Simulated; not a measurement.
Level of theory: DFT PBE, scalar-relativistic, plane waves, PAW. All cells share a 420 eV cutoff and Γ-centred k meshes spaced at most about 0.3 Å⁻¹ (about 0.25 or finer for metals, 2π included). Spin is collinear.

These are static total energies at zero pressure.

Task: Which of these relaxed structures of VTe₈Mo₃ is the lowest in energy?
A.
(parallel moments up to 0.8 μB)
```
CELL_PARAMETERS angstrom
3.53258 0.00000 0.00000
-1.76629 3.05930 0.00000
0.00000 0.00000 31.04110
ATOMIC_POSITIONS crystal
V 0.00000 0.00000 0.50000
Te 0.66667 0.33333 0.19186
Te 0.66667 0.33333 0.44332
Te 0.66667 0.33333 0.68904
Te 0.66667 0.33333 0.94045
Te 0.33333 0.66667 0.05955
Te 0.33333 0.66667 0.31096
Te 0.33333 0.66667 0.55668
Te 0.33333 0.66667 0.80814
Mo 0.00000 0.00000 0.00000
Mo 0.00000 0.00000 0.25141
Mo 0.00000 0.00000 0.74858
```

B.
(parallel moments up to 1.0 μB)
```
CELL_PARAMETERS angstrom
3.56598 0.00000 0.00000
-1.78299 3.08823 0.00000
0.00000 0.00000 34.78418
ATOMIC_POSITIONS crystal
V 0.00000 0.00000 0.00000
Te 0.33333 0.66667 0.19587
Te 0.33333 0.66667 0.44813
Te 0.33333 0.66667 0.70040
Te 0.33333 0.66667 0.94933
Te 0.33333 0.66667 0.05067
Te 0.33333 0.66667 0.29960
Te 0.33333 0.66667 0.55187
Te 0.33333 0.66667 0.80413
Mo 0.00000 0.00000 0.24773
Mo 0.00000 0.00000 0.50000
Mo 0.00000 0.00000 0.75227
```

Result: B. The other, A, lies 128 meV/atom higher. Forms: B P-6m2; A P-3m1. Counting Te atoms around Mo and V (those within 1.25 times the shortest such distance or 1.15 times the sum of covalent radii): B has V 6, Mo 6; A has V 6, Mo 6. Both come from invented guesses.

Weakly bound directions are ill-defined at this level, which has no dispersion term (P-6m2, P-3m1), and this can change margins and order among such cells. These runs have no spin–orbit coupling, which can matter for Te. The magnetic state reached may not be the lowest. Cells relaxed within their symmetry can be saddle points. Some candidate types were left out of the draw beforehand, so a known form may be missing.
